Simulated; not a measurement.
## Polymorphs of TaGeW6

All numbers below come from DFT PBE, scalar-relativistic, plane waves, PAW. All cells share a 420 eV cutoff and Γ-centred k meshes spaced at most about 0.3 Å⁻¹ (about 0.25 or finer for metals, 2π included). No spin polarisation.

Energies over the elements count from the elements' standard structures at the same level, with no fitted energy shifts.

All energies are static (0 K, no zero-point motion). The comparison covers the computed candidates alone. The k mesh leaves some 4 meV/atom of noise in the energy of each metallic cell. Spin–orbit coupling, which can matter for Ta and W, is left out.

Invented guesses were relaxed alike, and ends that match in structure were merged. ΔE counts from the first row. Coordination counts Ta or W atoms around Ge (for each partner element, those within 1.25 times its shortest distance or 1.15 times the sum of covalent radii, where it is the nearest in units of that sum or under 1.3; a plus sign parts groups by distance over the sum of covalent radii). The ends were matched against large subsets of the Crystallography Open Database and the Materials Project, so a missing match doesn't prove that a structure is unreported.

```tsv
#	reached from	type and space group	atoms	Å³/atom	coordination	ΔE (meV/atom)	gap on mesh (eV)	in databases
1	a cell proposed by chemical analogy	P4mm (No. 99)	8	16.2	Ge 10	0	0.00	no match
2	a cell proposed by chemical analogy	P4/mmm (No. 123)	8	16.2	Ge 8+4	69	0.00	no match
3	Nb6AlGa type (Pm-3)	Pm-3 (No. 200)	8	16.3	Ge 12	71	0.00	no match
```

The lowest: Space group P4mm (No. 99), tetragonal, a = 3.248 Å, c = 12.280 Å. Around Ta lie 4 Ge at 2.76 Å, 5 W at 2.79–2.93 Å, 1 W at 3.13 Å and 4 Ta at 3.25 Å; Ge is surrounded by 4 W at 2.69 Å, 4 Ta at 2.76 Å, 1 W at 2.94 Å, 1 W at 3.10 Å and 4 Ge at 3.25 Å; around W on its first site lie 8 W at 2.77–2.79 Å and 6 W at 3.11–3.25 Å; W on its second site has 8 W at 2.77–2.79 Å, 5 W at 3.12–3.25 Å and 1 Ta at 3.13 Å; around W on its third site lie 4 Ge at 2.69 Å, 4 W at 2.76 Å, 1 Ta at 2.93 Å and 5 W at 3.10–3.25 Å; 3 more sites not described. Its energy over the elements is +0.09 eV/atom. A positive value: parting into the elements would lower its energy. An observed structure of this formula, if there is one, may be missing.

```cif
data_structure
_symmetry_space_group_name_H-M 'P4mm'
_symmetry_Int_Tables_number 99
_cell_length_a 3.2477
_cell_length_b 3.2477
_cell_length_c 12.2802
_cell_angle_alpha 90.000
_cell_angle_beta 90.000
_cell_angle_gamma 90.000
_cell_volume 129.52
loop_
_atom_site_label
_atom_site_type_symbol
_atom_site_symmetry_multiplicity
_atom_site_Wyckoff_symbol
_atom_site_fract_x
_atom_site_fract_y
_atom_site_fract_z
_atom_site_occupancy
Ta1 Ta 1 a 0.00000 0.00000 0.00622 1
Ge1 Ge 1 b 0.50000 0.50000 0.13023 1
W1 W 1 b 0.50000 0.50000 0.62291 1
W2 W 1 a 0.00000 0.00000 0.75133 1
W3 W 1 a 0.00000 0.00000 0.24491 1
W4 W 1 b 0.50000 0.50000 0.36944 1
W5 W 1 b 0.50000 0.50000 0.87747 1
W6 W 1 a 0.00000 0.00000 0.49749 1
```

The second: Space group P4/mmm (No. 123), tetragonal, a = 6.346 Å, c = 3.223 Å. Ta has 8 W at 2.78 Å, 4 W at 3.17 Å and 2 Ta at 3.22 Å; Ge is surrounded by 8 W at 2.75 Å, 4 W at 3.17 Å and 2 Ge at 3.22 Å; W on a site of symmetry m2m has 2 Ge at 2.75 Å, 4 W at 2.76 Å, 2 Ta at 2.78 Å and 6 W at 3.15–3.22 Å; W on a site of symmetry mmm is surrounded by 8 W at 2.76 Å, 2 Ge at 3.17 Å, 2 Ta at 3.17 Å and 2 W at 3.22 Å. Counting Ta or W atoms around Ge, the first has Ge 10 and the second has Ge 8+4. Cells relaxed within their symmetry can be saddle points. Some candidate types were left out of the draw beforehand, so a known form may be missing.
